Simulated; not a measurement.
Input and command of a calculation (plane waves; scalar-relativistic PAW potentials unless the input names others):

```yaml
crystal:
  lattice:
    - [3.9787734979, 0.0, 0.0]
    - [-1.989386749, 3.4457189251, 0.0]
    - [0.0, 0.0, 2.5336688134]
  atoms:
    - { symbol: Al, position: [0.0, 0.0, 0.0] }
    - { symbol: Ni, position: [0.3333333333, 0.6666666667, 0.5] }
    - { symbol: Ni, position: [0.6666666667, 0.3333333333, 0.5] }
basis:
  ecutwfc: "120 eV"
kpoints:
  mp_grid: { grid: [12, 12, 18] }
hamiltonian:
  xc: r2scan
scf:
  occupations: { method: gaussian, width: 0.1 }
  max_iter: 75
output:
  forces: true
  eigenvalues: true
  stress: true
relax:
  adjacent_minimum: "off"
  f_tol: 0.01
  max_steps: 80
  cell: { stress_tol: 0.05 }
```

```bash
dft run input.yaml --threads 1 --pin off --max-ram 3072MiB --backend cpu --events-out ev --progress --plain --runs-dir out
```

Abridged log:
```
Basis set: ecut = 120 eV, 113 PW (Γ), exchange–correlation on 60×60×40 points (64 copies of the dense FFT grid, shifted against one another)
Bands: 24, of which v1, the nominal top of the filled ones, is band 20 counted from 1 (19 counted from 0)
Symmetry: 24 space group operations
k-points: 190 of 2592
SCF iter   1: F=—  HF=-11938.323482 eV  |F-HF|=—  |Δ(HF+E_count)|=         —  Δρ=1.84e0  dr2=6.99e2  dr2_τ=5.88e0  ethr=1.77e-3  ⟨swp⟩=4.6  Hψ=17006  notcnv=0
SCF iter   2: F=—  HF=-11737.408525 eV  |F-HF|=—  |Δ(HF+E_count)|=    2.01e2  Δρ=9.31e-1  dr2=1.28e2  dr2_τ=1.56e1  ethr=1.77e-3  ⟨swp⟩=4.2  Hψ=22272  notcnv=0  defer=37
SCF iter   3: F=—  HF=-11684.483623 eV  |F-HF|=—  |Δ(HF+E_count)|=    5.29e1  Δρ=2.62e-1  dr2=1.67e1  dr2_τ=3.80e-1  ethr=1.77e-3  ⟨swp⟩=3.3  Hψ=13061  notcnv=0  defer=97
SCF iter   4: F=—  HF=-11678.590656 eV  |F-HF|=—  |Δ(HF+E_count)|=    5.89e0  Δρ=7.22e-2  dr2=1.76e0  dr2_τ=2.07e-2  ethr=1.77e-3  ⟨swp⟩=2.2  Hψ=9959  notcnv=0  defer=87
SCF iter   5: F=—  HF=-11677.975760 eV  |F-HF|=—  |Δ(HF+E_count)|=   6.15e-1  Δρ=1.40e-2  dr2=5.60e-2  dr2_τ=7.11e-4  ethr=1.77e-3  ⟨swp⟩=2.5  Hψ=7683  notcnv=0  defer=81
SCF iter   6: F=—  HF=-11677.955124 eV  |F-HF|=—  |Δ(HF+E_count)|=   2.06e-2  Δρ=1.64e-3  dr2=7.54e-4  dr2_τ=1.55e-5  ethr=1.43e-4  ⟨swp⟩=1.5  Hψ=6168  notcnv=0  defer=78
SCF iter   7: F=—  HF=-11677.954871 eV  |F-HF|=—  |Δ(HF+E_count)|=   2.53e-4  Δρ=6.74e-5  dr2=6.45e-7  dr2_τ=2.79e-7  ethr=1.93e-6  ⟨swp⟩=2.2  Hψ=6212  notcnv=0  defer=76
SCF iter   8: F=—  HF=-11677.954867 eV  |F-HF|=—  |Δ(HF+E_count)|=   3.22e-6  Δρ=8.77e-6  dr2=2.27e-8  dr2_τ=1.94e-9  ethr=2.56e-10  ⟨swp⟩=6.0  Hψ=17483  notcnv=0
   ...
SCF iter   8: F=-11683.470387 eV  HF=-11683.470387 eV  |F-HF|=3.64e-12  |Δ(HF+E_count)|=  7.28e-12  Δρ=5.08e-8  dr2=6.88e-13  dr2_τ=2.31e-14  ethr=1.00e-12  ⟨swp⟩=5.6  Hψ=15790  notcnv=0
SCF 79 converged in 8 iterations: F = -11683.470387 eV  dr2 = 6.88e-13
Crystal: 3 atoms, lattice volume = 31.899 Å³
SCF iter   1: F=—  HF=-11690.474829 eV  |F-HF|=—  |Δ(HF+E_count)|=         —  Δρ=1.54e-2  dr2=4.73e-2  dr2_τ=5.67e-3  ethr=1.21e-4  ⟨swp⟩=1.0  Hψ=21246  notcnv=0
SCF iter   2: F=—  HF=-11690.470211 eV  |F-HF|=—  |Δ(HF+E_count)|=   4.62e-3  Δρ=5.15e-3  dr2=3.58e-3  dr2_τ=2.16e-4  ethr=1.21e-4  ⟨swp⟩=2.0  Hψ=6532  notcnv=0
SCF iter   3: F=—  HF=-11690.468786 eV  |F-HF|=—  |Δ(HF+E_count)|=   1.42e-3  Δρ=4.74e-4  dr2=8.47e-5  dr2_τ=2.95e-6  ethr=9.18e-6  ⟨swp⟩=2.3  Hψ=7383  notcnv=0
SCF iter   4: F=—  HF=-11690.468774 eV  |F-HF|=—  |Δ(HF+E_count)|=   1.26e-5  Δρ=7.18e-5  dr2=1.82e-6  dr2_τ=4.62e-8  ethr=2.17e-7  ⟨swp⟩=2.0  Hψ=5270  notcnv=0
SCF iter   5: F=—  HF=-11690.468770 eV  |F-HF|=—  |Δ(HF+E_count)|=   3.49e-6  Δρ=6.15e-6  dr2=1.34e-8  dr2_τ=1.64e-10  ethr=4.66e-9  ⟨swp⟩=2.0  Hψ=5461  notcnv=0
SCF iter   6: F=—  HF=-11690.468770 eV  |F-HF|=—  |Δ(HF+E_count)|=   3.99e-9  Δρ=9.96e-7  dr2=2.45e-10  dr2_τ=1.75e-11  ethr=3.42e-11  ⟨swp⟩=2.0  Hψ=5687  notcnv=0
SCF iter   7: F=-11690.468770 eV  HF=-11690.468770 eV  |F-HF|=0.00e0  |Δ(HF+E_count)|=  6.00e-11  Δρ=1.21e-7  dr2=3.62e-12  dr2_τ=5.55e-13  ethr=1.00e-12  ⟨swp⟩=5.4  Hψ=15827  notcnv=0
SCF 80 converged in 7 iterations: F = -11690.468770 eV  dr2 = 3.62e-12
relax step  80: F+E_penalty+E_count = -11690.46877037 eV  Δ(F+E_penalty+E_count) = -6.998e0 eV  max|allowed force component| = 5.181e-16 eV/Å  Δτ_max = 0.0000 Å  P = +43.405 GPa  Ω = 31.899 Å³  energy of the carried Pulay correction = +6.860e0 eV  (7 SCF iters, accepted)
Step failed. What follows is not a result of the run: it is the report of the last solve that finished, which converged after 7 SCF iterations.
Free energy (F): -11690.468770 eV
Harris-Foulkes:  -11690.468770 eV  (|F-HF|=0.00e0)
Internal energy: -11690.462859 eV  (E = F + TS)
E sigma→0 (E₀):  -11690.465815 eV
Entropy (-TS):   -0.005911 eV (-1.970 meV/atom)
Fermi energy:    19.904582 eV
--- Forces (eV/Å), atoms counted from 1 ---
  atom   1  Al     0.00000000     0.00000000     0.00000000
  atom   2  Ni     0.00000000     0.00000000     0.00000000
  atom   3  Ni     0.00000000     0.00000000     0.00000000
--- Stress (GPa, compression-positive) ---
    -7890.814357       0.000000       0.000000
        0.000000   -7890.814357       0.000000
        0.000000       0.000000   -7979.943424
  P = ⅓ Tr σ = -7920.5240 GPa (-79205.240 kbar)
End of that report.
this run last wrote the structure of step 80 to <dir>
Error: variable-cell relaxation did not converge after 80 `relax_step` rows, as none of its last 10 fresh-basis SCF(s) at a relaxed cell met both thresholds with a finite energy. The last misses `relax.cell.stress_tol`: largest allowed force component 4.19e-16 eV/Å (`relax.f_tol` 1.00e-2 eV/Å), stress off the target on the free part of the cell 8.45e1 GPa (`relax.cell.stress_tol` 5.00e-2 GPa), F+E_penalty+E_count -11683.47038651 eV. The closest is row 79, whose structure comes with this error. Larger ratio of force or stress to its threshold at each such SCF whose figures are numbers: 9757.390 ...
  cell:  # Å, volume = 32.0433 Å³
    - [3.76025893, 0.0, 0.0]
    - [-1.88012946, 3.25647976, 0.0]
    - [0.0, 0.0, 2.61680135]
  atoms:
    - { symbol: Al, position: [0.0, 0.0, 0.0] }
    - { symbol: Ni, position: [0.33333333, 0.66666666, 0.49999999] }
    - { symbol: Ni, position: [0.66666666, 0.33333333, 0.49999999] }
```

**Question.** What should be changed?

**Answer.** The fault is a cutoff far too low (basis.ecutwfc: 500 → "120 eV", the first being the value of the sound run). Setting it back cures it. The log, from which this was withheld above, says: «Warning: basis.ecutwfc = 120 eV is below the records' recommended 500 eV, and the density's cutoff is lower with it unless basis.ecutrho_ratio is high enough to keep the records' density cutoff: compare with a run at a higher cutoff» The run stopped without converging. A reference run from the same start on usual settings converged, and the end of its own relaxation has pressure 0.00 GPa, largest force 0.000 eV/Å, no gap on the mesh.

It took 6 min on 1 thread of Intel(R) Xeon(R) Platinum 8175M CPU @ 2.50GHz (Skylake/Cascade Lake) (shared host), peak memory 0.39 GiB.